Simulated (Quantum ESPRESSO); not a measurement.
A run of Quantum ESPRESSO 7.5 is set up as follows.

pw.in

```
&CONTROL
  calculation = 'scf'
  prefix = 'pwscf'
  outdir = './tmp'
  pseudo_dir = './pseudo'
  tprnfor = .true.
  tstress = .true.
  disk_io = 'low'
/
&SYSTEM
  ibrav = 0
  nat = 2
  ntyp = 2
  ecutwfc = 75
  nbnd = 15
  input_dft = 'revpbe'
  occupations = 'smearing'
  smearing = 'fd'
  degauss = 0.00367493
/
&ELECTRONS
  conv_thr = 4d-10
  electron_maxstep = 120
  mixing_beta = 0.5
/
ATOMIC_SPECIES
Al    26.9815 Al_ONCV_PBE-1.2.upf
Cl    35.4500 Cl_ONCV_PBE-1.2.upf
CELL_PARAMETERS angstrom
   0.0000000000    2.8486347600    2.8486347600
   2.8486347600    0.0000000000    2.8486347600
   2.8486347600    2.8486347600    0.0000000000
ATOMIC_POSITIONS angstrom
Al     2.8486347600    2.8486347600    2.8486347600
Cl     0.0000000000    0.0000000000    0.0000000000
K_POINTS automatic
8 8 8 0 0 0
```

bands.in

```
&CONTROL
  calculation = 'bands'
  prefix = 'pwscf'
  outdir = './tmp'
  pseudo_dir = './pseudo'
  disk_io = 'low'
  verbosity = 'high'
/
&SYSTEM
  ibrav = 0
  nat = 2
  ntyp = 2
  ecutwfc = 75
  nbnd = 15
  input_dft = 'revpbe'
  occupations = 'smearing'
  smearing = 'fd'
  degauss = 0.00367493
/
&ELECTRONS
  conv_thr = 1d-08
  electron_maxstep = 120
  mixing_beta = 0.5
  diago_full_acc = .true.
/
ATOMIC_SPECIES
Al    26.9815 Al_ONCV_PBE-1.2.upf
Cl    35.4500 Cl_ONCV_PBE-1.2.upf
CELL_PARAMETERS angstrom
   0.0000000000    2.8486347600    2.8486347600
   2.8486347600    0.0000000000    2.8486347600
   2.8486347600    2.8486347600    0.0000000000
ATOMIC_POSITIONS angstrom
Al     2.8486347600    2.8486347600    2.8486347600
Cl     0.0000000000    0.0000000000    0.0000000000
K_POINTS crystal
60
 0.0000000000  0.0000000000  0.0000000000 1
 0.0625000000  0.0000000000  0.0625000000 1
 0.1250000000  0.0000000000  0.1250000000 1
 0.1875000000  0.0000000000  0.1875000000 1
 0.2500000000  0.0000000000  0.2500000000 1
 0.3125000000  0.0000000000  0.3125000000 1
 0.3750000000  0.0000000000  0.3750000000 1
 0.4375000000  0.0000000000  0.4375000000 1
 0.5000000000  0.0000000000  0.5000000000 1
 0.5000000000  0.0625000000  0.5625000000 1
 0.5000000000  0.1250000000  0.6250000000 1
 0.5000000000  0.1875000000  0.6875000000 1
 0.5000000000  0.2500000000  0.7500000000 1
 0.4375000000  0.3125000000  0.7500000000 1
 0.3750000000  0.3750000000  0.7500000000 1
 0.3375000000  0.3375000000  0.6750000000 1
 0.3000000000  0.3000000000  0.6000000000 1
 0.2625000000  0.2625000000  0.5250000000 1
 0.2250000000  0.2250000000  0.4500000000 1
 0.1875000000  0.1875000000  0.3750000000 1
 0.1500000000  0.1500000000  0.3000000000 1
 0.1125000000  0.1125000000  0.2250000000 1
 0.0750000000  0.0750000000  0.1500000000 1
 0.0375000000  0.0375000000  0.0750000000 1
 0.0000000000  0.0000000000  0.0000000000 1
 0.0625000000  0.0625000000  0.0625000000 1
 0.1250000000  0.1250000000  0.1250000000 1
 0.1875000000  0.1875000000  0.1875000000 1
 0.2500000000  0.2500000000  0.2500000000 1
 0.3125000000  0.3125000000  0.3125000000 1
 0.3750000000  0.3750000000  0.3750000000 1
 0.4375000000  0.4375000000  0.4375000000 1
 0.5000000000  0.5000000000  0.5000000000 1
 0.5250000000  0.4500000000  0.5250000000 1
 0.5500000000  0.4000000000  0.5500000000 1
 0.5750000000  0.3500000000  0.5750000000 1
 0.6000000000  0.3000000000  0.6000000000 1
 0.6250000000  0.2500000000  0.6250000000 1
 0.5833333333  0.2500000000  0.6666666667 1
 0.5416666667  0.2500000000  0.7083333333 1
 0.5000000000  0.2500000000  0.7500000000 1
 0.5000000000  0.2857142857  0.7142857143 1
 0.5000000000  0.3214285714  0.6785714286 1
 0.5000000000  0.3571428571  0.6428571429 1
 0.5000000000  0.3928571429  0.6071428571 1
 0.5000000000  0.4285714286  0.5714285714 1
 0.5000000000  0.4642857143  0.5357142857 1
 0.5000000000  0.5000000000  0.5000000000 1
 0.4821428571  0.4821428571  0.5357142857 1
 0.4642857143  0.4642857143  0.5714285714 1
 0.4464285714  0.4464285714  0.6071428571 1
 0.4285714286  0.4285714286  0.6428571429 1
 0.4107142857  0.4107142857  0.6785714286 1
 0.3928571429  0.3928571429  0.7142857143 1
 0.3750000000  0.3750000000  0.7500000000 1
 0.6250000000  0.2500000000  0.6250000000 1
 0.5937500000  0.1875000000  0.5937500000 1
 0.5625000000  0.1250000000  0.5625000000 1
 0.5312500000  0.0625000000  0.5312500000 1
 0.5000000000  0.0000000000  0.5000000000 1
```

Potentials or basis: SG15 PBE 1.2.

Launch:

```console
$ OMP_NUM_THREADS=1 pw.x -in pw.in > pw.out
$ OMP_NUM_THREADS=1 pw.x -in bands.in > bands.out
```

Task: Estimate the pressure.

Result: 7.3 GPa.

Task: Predict the band gap along the path.

Result: 0.07 eV, direct.

Levels at the corners of the path, in eV from the valence-band top:
```tsv
point	band 5	band 6	band 7	band 8	band 9	band 10	band 11	band 12	band 13	band 14
Γ	-17.53	-4.99	-4.99	-4.99	-4.20	5.24	5.24	5.24	5.26	5.26
X	-17.04	-7.11	-5.81	-5.81	-3.49	2.42	3.84	4.90	4.90	8.97
W	-17.03	-6.54	-6.54	-6.44	-1.76	2.16	3.22	3.22	7.28	7.28
K	-17.04	-6.82	-6.81	-5.60	-2.20	2.23	3.52	3.59	5.25	9.96
Γ	-17.53	-4.99	-4.99	-4.99	-4.20	5.24	5.24	5.24	5.26	5.26
L	-17.14	-7.97	-5.16	-5.16	-0.16	0.35	2.20	2.20	7.14	10.09
U	-17.04	-6.82	-6.81	-5.60	-2.20	2.23	3.52	3.59	5.25	9.96
W	-17.03	-6.54	-6.54	-6.44	-1.76	2.16	3.22	3.22	7.28	7.28
L	-17.14	-7.97	-5.16	-5.16	-0.16	0.35	2.20	2.20	7.14	10.09
K	-17.04	-6.82	-6.81	-5.60	-2.20	2.23	3.52	3.59	5.25	9.96
U	-17.04	-6.82	-6.81	-5.60	-2.20	2.23	3.52	3.59	5.25	9.96
X	-17.04	-7.11	-5.81	-5.81	-3.49	2.42	3.84	4.90	4.90	8.97
```

Caveat: the potentials were made for another functional, which shifts forces and pressure; this potential file gives levels or pressures that part from those of other sets.

Timing: the revPBE band structure behind this (2 atoms in its input) took 56 s of wall time on one thread of Arm Neoverse V2. The host was shared with other jobs, which can slow a run.
